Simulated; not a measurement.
Theory: DFT PBE, scalar-relativistic, plane waves, PAW. Settings: cutoff 420 eV, Γ-centred meshes spaced at most about 0.3 Å⁻¹, and about 0.25 Å⁻¹ or finer for metals (2π included), Gaussian smearing. No spin polarisation.

The zero of energy is the elements' standard structures at the same level (F₂, H₂ as molecules); no fitted shifts are applied.

All energies are static (0 K, no zero-point motion). Only the structures computed here compete, so a lower one can exist. Spin–orbit coupling, which can matter for Hf, is left out. H stands nearly free of neighbours here, and without spin polarisation the energy of such atoms comes out too high. With hydrogen, zero-point motion can shift formation energies by some tens of meV/atom.

A search for HfHF₃ gave 4 distinct relaxed structures. Coordination counts F or H atoms around Hf (for each partner element, those within 1.25 times its shortest distance or 1.15 times the sum of covalent radii, where it is the nearest in units of that sum or under 1.3). Cells relaxed within their symmetry can be saddle points.

Question: Which structure of HfHF₃ came out lowest?

Answer: The one with the cubic perovskite type, space group Pm-3m (No. 221), reached from: CsHgCl3 type (Pm-3m). It has a = 4.099 Å, 13.8 Å³/atom, no gap on the mesh. Hf has 6 F at 2.05 Å; H has 12 F at 2.90 Å (long against covalent radii, as for large ions); F is surrounded by 2 Hf at 2.05 Å, 4 H at 2.90 Å and 8 F at 2.90 Å. Its energy over the elements is −2.28 eV/atom. Whether it is stable depends on the other phases of the system, which aren't compared here. An observed structure of this formula, if there is one, may be missing.

```
Hf H F
1.0
     4.09901    0.00000    0.00000
     0.00000    4.09901    0.00000
     0.00000    0.00000    4.09901
Hf H F
1 1 3
Direct
  0.50000 0.50000 0.50000
  0.00000 0.00000 0.00000
  0.00000 0.50000 0.50000
  0.50000 0.00000 0.50000
  0.50000 0.50000 0.00000
```

Question: How much higher is the P4mm structure with 11.7 Å³/atom and coordination Hf 4 (reached from: SrZrO3 type (P4mm))?

Answer: 210 meV/atom. It has no gap on its mesh.

Question: How much higher is the P4/mmm structure with 9.3 Å³/atom and coordination Hf 12 (reached from: KCrF3 type (P4/mmm))?

Answer: 1.03 eV/atom. It has no gap on its mesh.

Some candidate types were left out of the draw beforehand, so a known form may be missing.
